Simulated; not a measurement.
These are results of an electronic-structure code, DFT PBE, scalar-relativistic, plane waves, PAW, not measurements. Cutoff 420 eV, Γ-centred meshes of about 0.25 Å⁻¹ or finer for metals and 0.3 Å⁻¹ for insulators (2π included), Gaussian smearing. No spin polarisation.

Relaxed structures of Nb₂SiO₂, with energies over the first row. Coordination counts O atoms around Nb and Si (those within 1.25 times the shortest such distance or 1.15 times the sum of covalent radii; the shortest distance is added where it is long for a bond).

```json
{"#": "1", "form": "I4/mmm", "sites": "Nb 4e; Si 2a; O 4d", "V (Å³/atom)": "12.8", "coordination": "Nb 4, Si 8 from 3.2 Å", "ΔE (meV/atom)": "0"}
{"#": "2", "form": "P6_3/mmc", "sites": "Nb 4f; Si 2c; O 4f", "V (Å³/atom)": "15.1", "coordination": "Nb 3, Si 2 from 3.2 Å", "ΔE (meV/atom)": "19"}
{"#": "3", "form": "I4/mmm", "sites": "Nb 4e; Si 2b; O 4e", "V (Å³/atom)": "11.9", "coordination": "Nb 5, Si 2 from 2.8 Å", "ΔE (meV/atom)": "83"}
```

A further structure, relaxed alike:

```cif
data_structure
_symmetry_space_group_name_H-M 'R-3m:H'
_symmetry_Int_Tables_number 166
_cell_length_a 3.0015
_cell_length_b 3.0015
_cell_length_c 29.9737
_cell_angle_alpha 90.000
_cell_angle_beta 90.000
_cell_angle_gamma 120.000
_cell_volume 233.86
loop_
_atom_site_label
_atom_site_type_symbol
_atom_site_symmetry_multiplicity
_atom_site_Wyckoff_symbol
_atom_site_fract_x
_atom_site_fract_y
_atom_site_fract_z
_atom_site_occupancy
Nb1 Nb 6 c 0.66667 0.33333 0.92715 1
Si1 Si 3 a 0.00000 0.00000 0.00000 1
O1 O 6 c 0.33333 0.66667 0.77680 1
```

Question: Place it among the others.

Answer: It is the highest, 112 meV/atom above row 1, with space group R-3m (No. 166) and 15.6 Å³/atom. The shortest distance is 2.06 Å (Nb–O) in this cell and 2.13 Å (Nb–O) in row 1. Nb has 3 O at 2.06 Å, 3 Si at 2.79 Å and 6 Nb at 3.00 Å; Si has 6 Nb at 2.79 Å, 6 Si at 3.00 Å and 2 O at 3.30 Å; O has 3 Nb at 2.06 Å, 6 O at 3.00 Å and 1 Si at 3.30 Å.

For metals, differences of a few meV/atom aren't resolved. No dispersion correction is applied, so the spacing and binding between layers, chains or molecules are poorly described (P6_3/mmc, R-3m), and this can change margins and order among such cells. A magnetic state wasn't ruled out in cells without spin, among them R-3m. With atoms moved at random, row 1 came back. Row 2, row 3 and the further cell had no clear such test and can be saddle points.

Wall time of the runs, where recorded: PBE cell relaxation (4 runs, 5 to 10 atoms), 28 s to 3.2 min each on one thread; PBE phonon run, 2.3 min on 3 threads. They ran on Intel Xeon Platinum 8488C (Sapphire Rapids). Launch command of the longest: `dft run input.yaml --threads 1 --pin off --max-ram 2560MiB --backend cpu --events-out ev --progress --plain --runs-dir out`. Each time covers all that its run computed. The hosts were shared, so the times are rough. The program was a development build.
